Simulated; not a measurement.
# ZrSi (CrB type): a single-point run

Aim: a sound single-point run of ZrSi (CrB type). The structure is shown as the input types it.

Computed with an electronic-structure code (DFT PBE, scalar-relativistic, plane waves, PAW, unless a step's input says otherwise).

## (1) Starting point

Symmetry: Cmcm, No. 63, orthorhombic system. Conventional cell: a = 2.644 Å, b = 6.973 Å, c = 2.636 Å, α = 90.00°, β = 90.00°, γ = 90.00°. Zr (site symmetry m2m) is surrounded by 7 Si at 1.92 to 2.05 Å. Si (site symmetry m2m) has 2 Si at 1.72 Å and 7 Zr at 1.92 to 2.05 Å in its first shell of neighbours.

Structure file:

```
CELL_PARAMETERS angstrom
1.32190 -3.48638 0.00000
1.32190 3.48638 0.00000
0.00000 0.00000 2.63619
ATOMIC_POSITIONS crystal
Zr 0.85485 0.14515 0.25000
Zr 0.14515 0.85485 0.75000
Si 0.57892 0.42108 0.25000
Si 0.42108 0.57892 0.75000
```

## (2) The calculation

The input, input.yaml:

```yaml
crystal:
  lattice:
    - [1.32189667, -3.4863771, 0.0]
    - [1.32189667, 3.4863771, 0.0]
    - [0.0, 0.0, 2.63619242]
  atoms:
    - { symbol: Zr, position: [0.8548547091, 0.1451452909, 0.25] }
    - { symbol: Zr, position: [0.1451452909, 0.8548547091, 0.75] }
    - { symbol: Si, position: [0.5789163636, 0.4210836364, 0.25] }
    - { symbol: Si, position: [0.4210836364, 0.5789163636, 0.75] }
basis:
  ecutwfc: 420
  ecutrho_ratio: 4
kpoints:
  mp_grid: { grid: [10, 10, 10] }
hamiltonian:
  xc: pbe
scf:
  occupations: { method: gaussian, width: 0.05 }
  max_iter: 50
output:
  forces: true
  stress: true
```

Command:

```
dft run input.yaml --threads 2 --pin off --max-ram 2662MiB --backend cpu --events-out ev --progress --plain --runs-dir out
```

Q: Will this input give a usable result? If not, why, and what should change?

The run converged and reported no error. It gives a pressure of 1031 GPa and a largest force of 9.3 eV/Å, which is large; a structure far from rest gives such values too, whatever the setting.

The structure is squeezed far below its natural size. The shortest distance in the input is 1.72 Å, between atoms 3 (Si) and 4 (Si).

The cure: restore the intended size.

Cost: of two timed runs behind this (inputs of 4 atoms), the shorter needed 7.4 s of wall time and the longer 85 s, on 2 threads of Arm Neoverse N1. Among them: PBE single point, 85 s. The hosts were shared, and the program was a development build.
